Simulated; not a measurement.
A plane-wave DFT run (scalar-relativistic PAW potentials unless the input names others): input and command.

```yaml
crystal:
  lattice:
    - [0.0, 3.6608, 3.6608]
    - [3.6608, 0.0, 3.6608]
    - [3.6608, 3.6608, 0.0]
  atoms:
    - { symbol: Cs, position: [0.0, 0.0, 0.0] }
    - { symbol: Cl, position: [0.25, 0.25, 0.25] }
basis:
  ecutwfc: 420
kpoints:
  mp_grid: { grid: [6, 6, 6] }
hamiltonian:
  xc: lda
scf:
  occupations: { method: gaussian, width: 0.02 }
  max_iter: 5
output:
  forces: true
  eigenvalues: true
  stress: true
```

```bash
dft run input.yaml --threads 1 --pin off --max-ram 1228MiB --backend cpu --events-out ev --progress --plain --runs-dir out
```

Abridged log:
```
Basis set: ecut = 420 eV, 1917 PW (Γ)
Bands: 12, of which v1, the nominal top of the filled ones, is band 8 counted from 1 (7 counted from 0)
Symmetry: 24 space group operations
k-points: 16 of 216 (time reversal used)
SCF iter   1: F=—  HF=-6552.610518 eV  |F-HF|=—  |Δ(HF+E_count)|=         —  Δρ=4.13e-3  dr2=2.11e-2  ethr=1.77e-3  ⟨swp⟩=6.7  Hψ=1368  notcnv=0
SCF iter   2: F=—  HF=-6552.603106 eV  |F-HF|=—  |Δ(HF+E_count)|=   7.41e-3  Δρ=1.89e-3  dr2=1.81e-3  ethr=1.32e-4  ⟨swp⟩=2.2  Hψ=437  notcnv=0
SCF iter   3: F=—  HF=-6552.602675 eV  |F-HF|=—  |Δ(HF+E_count)|=   4.31e-4  Δρ=7.34e-4  dr2=3.36e-4  ethr=1.13e-5  ⟨swp⟩=3.1  Hψ=1244  notcnv=0
SCF iter   4: F=—  HF=-6552.602606 eV  |F-HF|=—  |Δ(HF+E_count)|=   6.86e-5  Δρ=5.32e-5  dr2=2.36e-6  ethr=2.10e-6  ⟨swp⟩=3.0  Hψ=1133  notcnv=0
SCF iter   5: F=-6552.602606 eV  HF=-6552.602606 eV  |F-HF|=3.03e-8  |Δ(HF+E_count)|=   3.44e-7  Δρ=1.16e-5  dr2=6.20e-8  ethr=6.25e-10  ⟨swp⟩=3.6  Hψ=789  notcnv=0
SCF 1 converged in 5 iterations: F = -6552.602606 eV  dr2 = 6.20e-8
SCF converged after 5 iterations
Free energy (F): -6552.602606 eV
Harris-Foulkes:  -6552.602606 eV  (|F-HF|=3.03e-8)
Internal energy: -6552.602606 eV  (E = F + TS)
E sigma→0 (E₀):  -6552.602606 eV
Fermi energy:    2.164167 eV
--- Forces (eV/Å), atoms counted from 1 ---
  atom   1  Cs     0.00000000     0.00000000     0.00000000
  atom   2  Cl     0.00000000     0.00000000     0.00000000
--- Stress (GPa, compression-positive) ---
        0.951004       0.000000       0.000000
        0.000000       0.951004       0.000000
        0.000000       0.000000       0.951004
  P = ⅓ Tr σ = 0.9510 GPa (9.510 kbar)
```

One setting here is unusual or wrong in general: too few SCF iterations (scf.max_iter: not typed → 5). For this cell it did little harm to the result: the run converged in 5 SCF iterations (reference: 6) with an energy at zero smearing within 0.01 meV/atom of the reference's, pressure 0.95 GPa, largest force 0.000 eV/Å, gap on the mesh 4.25 eV. A reference run from the same start on usual settings converged with pressure 0.95 GPa, largest force 0.000 eV/Å, gap on the mesh 4.25 eV.

The run took 4.5 s on 1 thread of Arm Neoverse N1, with other jobs on the host, peak memory 0.3 GiB.